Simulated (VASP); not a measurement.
VASP 6.6.1, LDA relaxation of cell and atoms, GaBi (zincblende)

INCAR

```
NELM = 120
PREC = Accurate
ENCUT = 600
LCHARG = .FALSE.
ISIF = 3
IBRION = 2
NSW = 40
LASPH = .TRUE.
SIGMA = 0.02
LREAL = .FALSE.
ISMEAR = -1
EDIFFG = -5E-3
EDIFF = 1E-7
LWAVE = .FALSE.
GGA = CA
NBANDS = 21
```

KPOINTS

```
KPOINTS created by Atomic Simulation Environment
0
Gamma
6 6 6
0 0 0
```

POSCAR

```
Ga Bi
 1.0000000000000000
    -0.0000000000000000    3.2285644225715813    3.2285644225715813
     3.2285644225715813    0.0000000000000000    3.2285644225715813
     3.2285644225715813    3.2285644225715813    0.0000000000000000
 Ga  Bi
   1   1
Cartesian
  0.0000000000000000 -0.0000000000000000 -0.0000000000000000
  1.6142822112857904  1.6142822112857904  1.6142822112857904
```

VASP ran with the recommended LDA PAW datasets (28 valence electrons in the cell).

Command

```
mpirun -np 1 vasp_std
```

From OUTCAR

```
k-points           NKPTS =     16   k-points in BZ     NKDIM =     16   number of bands    NBANDS=     21

   NELECT =      28.0000    total number of electrons

   dimension x,y,z NGX =    36 NGY =   36 NGZ =   36
   dimension x,y,z NGXF=    72 NGYF=   72 NGZF=   72

  energy-cutoff  :      600.00
  volume of cell :       61.77
      direct lattice vectors                 reciprocal lattice vectors
     0.000000000  3.137505108  3.137505108    -0.159362290  0.159362290  0.159362290
     3.137505108 -0.000000000  3.137505108     0.159362290 -0.159362290  0.159362290
     3.137505108  3.137505108 -0.000000000     0.159362290  0.159362290 -0.159362290

 k-points in reciprocal lattice and weights: KPOINTS created by Atomic Simulation Env
   0.00000000  0.00000000  0.00000000       0.005
   0.16666667  0.00000000  0.00000000       0.037
   0.33333333  0.00000000  0.00000000       0.037
   0.50000000  0.00000000  0.00000000       0.019
   0.16666667  0.16666667  0.00000000       0.028
   0.33333333  0.16666667  0.00000000       0.111
   0.50000000  0.16666667  0.00000000       0.111
  -0.33333333  0.16666667  0.00000000       0.111
   ...

 E-fermi :   4.3628

 k-point     1 :       0.0000    0.0000    0.0000
  band No.  band energies     occupation
      1     -18.0034      2.00000
      2     -18.0034      2.00000
      3     -18.0034      2.00000
      4     -17.9610      2.00000
      5     -17.9610      2.00000
      6     -10.6089      2.00000
      7     -10.6089      2.00000
      8     -10.6089      2.00000
      9     -10.5667      2.00000
     10     -10.5667      2.00000
     11      -7.8261      2.00000
     12       2.9678      2.00000
     13       4.7314      0.00000
     14       4.7314      0.00000
     15       4.7314      0.00000
     16       7.3817      0.00000
     17       7.3817      0.00000
     18       7.3817      0.00000
     19       9.5212      0.00000
     20      13.5595      0.00000
     21      13.5595      0.00000

 k-point     2 :       0.1667    0.0000    0.0000
  band No.  band energies     occupation
      1     -18.0032      2.00000
      2     -18.0013      2.00000
      3     -18.0013      2.00000
      4     -17.9604      2.00000
      5     -17.9604      2.00000
      6     -10.6208      2.00000
      7     -10.6060      2.00000
      8     -10.6060      2.00000
      9     -10.5674      2.00000
     10     -10.5674      2.00000
     11      -7.5841      2.00000
     12       1.2543      2.00000
     13       4.3203      1.78710
     14       4.3203      1.78710
     15       4.9515      0.00000
     16       7.9120      0.00000
     17       7.9120      0.00000
     18       8.1894      0.00000
     19      10.9167      0.00000
     20      12.3019      0.00000
     21      12.3019      0.00000

 k-point     3 :       0.3333    0.0000    0.0000
  band No.  band energies     occupation
      1     -18.0031      2.00000
      2     -17.9976      2.00000
      3     -17.9976      2.00000
      4     -17.9588      2.00000
      5     -17.9588      2.00000
      6     -10.6432      2.00000
      7     -10.6007      2.00000
      8     -10.6007      2.00000
      9     -10.5686      2.00000
     10     -10.5686      2.00000
     11      -6.9815      2.00000
     12      -0.8672      2.00000
     13       3.7649      2.00000
     14       3.7649      2.00000
     15       4.5107      0.00123
     16       8.3886      0.00000
     17       8.3886      0.00000
     18      10.5635      0.00000
     19      10.9305      0.00000
     20      12.7151      0.00000
     21      12.7151      0.00000

 k-point     4 :       0.5000    0.0000    0.0000
  band No.  band energies     occupation
      1     -18.0030      2.00000
      2     -17.9961      2.00000
      3     -17.9961      2.00000
      4     -17.9577      2.00000
      5     -17.9577      2.00000
      6     -10.6538      2.00000
      7     -10.5982      2.00000
      8     -10.5982      2.00000
      9     -10.5689      2.00000
     10     -10.5689      2.00000
     11      -6.5725      2.00000
     12      -1.8246      2.00000
     13       3.5507      2.00000
     14       3.5507      2.00000
     15       4.3127      1.84943
     16       8.4047      0.00000
     17       8.4047      0.00000
     18      10.5637      0.00000
     19      13.5827      0.00000
     20      13.6988      0.00000
     21      14.0957      0.00000

 k-point     5 :       0.1667    0.1667    0.0000
  band No.  band energies     occupation
      1     -18.0060      2.00000
      2     -17.9991      2.00000
      3     -17.9991      2.00000
      4     -17.9623      2.00000
      5     -17.9584      2.00000
      6     -10.6276      2.00000
      7     -10.6029      2.00000
      8     -10.6029      2.00000
      9     -10.5688      2.00000
     10     -10.5676      2.00000
     11      -7.5021      2.00000
     12       1.0960      2.00000
     13       3.6982      2.00000
     14       3.6982      2.00000
     15       6.1122      0.00000
     16       6.6491      0.00000
     17       8.8549      0.00000
     18       8.8549      0.00000
     19      10.8213      0.00000
     20      11.4437      0.00000
     21      13.9273      0.00000

 k-point     6 :       0.3333    0.1667    0.0000
  band No.  band energies     occupation
      1     -18.0063      2.00000
      2     -17.9959      2.00000
      3     -17.9951      2.00000
      4     -17.9623      2.00000
      5     -17.9564      2.00000
      6     -10.6459      2.00000
      7     -10.5984      2.00000
      8     -10.5972      2.00000
      9     -10.5706      2.00000
     10     -10.5686      2.00000
     11      -7.0077      2.00000
     12      -0.4820      2.00000
     13       2.7777      2.00000
     14       3.1645      2.00000
     15       6.1618      0.00000
     16       7.2258      0.00000
     17       9.2732      0.00000
     18       9.5980      0.00000
     19      11.8573      0.00000
     20      12.8148      0.00000
     21      13.8133      0.00000

 k-point     7 :       0.5000    0.1667    0.0000
  band No.  band energies     occupation
      1     -18.0035      2.00000
      2     -17.9956      2.00000
      3     -17.9934      2.00000
      4     -17.9602      2.00000
      5     -17.9563      2.00000
      6     -10.6587      2.00000
      7     -10.5958      2.00000
      8     -10.5948      2.00000
      9     -10.5701      2.00000
     10     -10.5692      2.00000
     11      -6.4705      2.00000
     12      -1.7079      2.00000
     13       2.0308      2.00000
     14       3.0907      2.00000
     15       5.8927      0.00000
     16       8.0977      0.00000
     17       9.3856      0.00000
     18      10.3119      0.00000
     19      12.5315      0.00000
     20      13.7684      0.00000
     21      14.2519      0.00000

 k-point     8 :      -0.3333    0.1667    0.0000
  band No.  band energies     occupation
      1     -18.0019      2.00000
      2     -17.9968      2.00000
      3     -17.9951      2.00000
      4     -17.9587      2.00000
      5     -17.9582      2.00000
      6     -10.6548      2.00000
      7     -10.5977      2.00000
      8     -10.5956      2.00000
      9     -10.5694      2.00000
     10     -10.5693      2.00000
     11      -6.6174      2.00000
     12      -1.4041      2.00000
     13       1.8989      2.00000
     14       3.5022      2.00000
     15       5.8941      0.00000
     16       8.4050      0.00000
     17       8.9053      0.00000
     18      10.4093      0.00000
     19      12.2547      0.00000
     20      12.3716      0.00000
     21      13.8960      0.00000

 k-point     9 :      -0.1667    0.1667    0.0000
  band No.  band energies     occupation
      1     -18.0032      2.00000
      2     -17.9991      2.00000
      3     -17.9980      2.00000
      4     -17.9608      2.00000
      5     -17.9585      2.00000
      6     -10.6370      2.00000
      7     -10.6033      2.00000
      8     -10.5996      2.00000
      9     -10.5686      2.00000
     10     -10.5685      2.00000
     11      -7.2144      2.00000
     12       0.0316      2.00000
     13       2.6450      2.00000
     14       4.1647      1.99990
     15       5.8696      0.00000
     16       8.0773      0.00000
     17       8.1462      0.00000
     18       9.2333      0.00000
     19      11.4914      0.00000
     20      12.2419      0.00000
     21      12.7733      0.00000

 ...

  Total       -0.0054461     -0.0054461     -0.0054461      0.0000000      0.0000000      0.0000000
  in kB       -0.1412585     -0.1412585     -0.1412585      0.0000000      0.0000000      0.0000000
  external PRESSURE =      -0.1412585 kB  Pullay stress =       0.0000000 kB

 POSITION                                       TOTAL-FORCE (eV/Angst)
 -----------------------------------------------------------------------------------
      3.13751      3.13751     -0.00000        -0.000000      0.000000     -0.000000
      1.56875      1.56875      1.56875         0.000000     -0.000000      0.000000
 -----------------------------------------------------------------------------------
    total drift:                                0.000000      0.000000     -0.000000

  FREE ENERGIE OF THE ION-ELECTRON SYSTEM (eV)
  ---------------------------------------------------
  free  energy   TOTEN  =        -8.0246165011 eV

  energy  without entropy=       -8.0234052798  energy(sigma->0) =       -8.02401089
```

```csv
ionic step,ΔE (meV/atom),volume (Å³),largest force (eV/Å),pressure (GPa),electronic steps
1,0.0,61.70,0.000,0.04,12
2,0.0,61.77,0.000,-0.01,6
```

CONTCAR

```
Ga Bi
   1.00000000000000
     0.0000000000000000    3.1375051079570389    3.1375051079570389
     3.1375051079570389   -0.0000000000000000    3.1375051079570389
     3.1375051079570389    3.1375051079570389   -0.0000000000000000
  Ga              Bi
     1     1
Direct
     0.0000000000000000    0.0000000000000000    1.0000000000000000
     0.2500000000000000    0.2500000000000000    0.2500000000000000

  0.00000000E+00  0.00000000E+00  0.00000000E+00
  0.00000000E+00  0.00000000E+00  0.00000000E+00
```

The relaxed cell vector lengths is 4.437, 4.437, 4.437 Å and the relaxed cell volume is 61.77 Å³.

The run was restarted once from its relaxed cell; OSZICAR and OUTCAR are the second run's.

The run (the restart alone) took about 13 s on one core of a shared host (Intel Xeon 6975P-C) and held 0.19 GiB at most.
